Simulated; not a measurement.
Theory: DFT PBE, scalar-relativistic, plane waves, PAW. Cutoff 420 eV, Γ-centred meshes of about 0.25 Å⁻¹ or finer for metals and 0.3 Å⁻¹ for insulators (2π included), Gaussian smearing. No spin polarisation.

All energies are static (0 K, no zero-point motion).

Compare these two cells of Nb2SiO2, each relaxed at this level.

A. Space group R-3m (No. 166), trigonal, a = 3.002 Å, c = 29.974 Å. Nb has 3 O at 2.06 Å, 3 Si at 2.79 Å and 6 Nb at 3.00 Å; Si is surrounded by 6 Nb at 2.79 Å, 6 Si at 3.00 Å and 2 O at 3.30 Å; O is surrounded by 3 Nb at 2.06 Å, 6 O at 3.00 Å and 1 Si at 3.30 Å.

B. Space group I4/mmm (No. 139), tetragonal, a = 2.881 Å, c = 14.372 Å. Nb has 4 O at 2.21 Å, 1 O at 2.38 Å, 4 Si at 2.84 Å and 4 Nb at 2.88 Å; Si is surrounded by 2 O at 2.83 Å, 8 Nb at 2.84 Å and 4 Si at 2.88 Å; O has 4 Nb at 2.21 Å, 1 Nb at 2.38 Å, 4 O at 2.55 Å, 1 Si at 2.83 Å and 4 O at 2.88 Å.

Question: Which would you expect to be lower, and how large is the difference?

Answer: B is lower, by 29 meV/atom. A has space group R-3m (No. 166), 15.6 Å³/atom and no gap on its mesh; B has space group I4/mmm (No. 139), 11.9 Å³/atom and no gap. The shortest distance is 2.06 Å (Nb–O) in A and 2.21 Å (Nb–O) in B. Both come from trial cells of a structure search, whose lowest cell (I4/mmm, 12.8 Å³/atom) lies 83 meV/atom below the lower of the two.

For metals, differences of a few meV/atom aren't resolved. Weakly bound directions are ill-defined at this level, which has no dispersion term (R-3m), and this can change margins and order among such cells. A magnetic state wasn't ruled out in cells without spin, among them R-3m. Cells relaxed within their symmetry can be saddle points. Some candidate types were left out of the draw beforehand, so a known form may be missing.

Time and hardware: 3 of the runs behind this (PBE cell relaxation; inputs of 5 atoms) needed 52 s to 3.2 min of wall time each, on one thread of Intel Xeon Platinum 8488C (Sapphire Rapids). Launch command: `dft run input.yaml --threads 1 --pin off --max-ram 2560MiB --backend cpu --events-out ev --progress --plain --runs-dir out`. The hosts were shared with other jobs. The program was a development build.
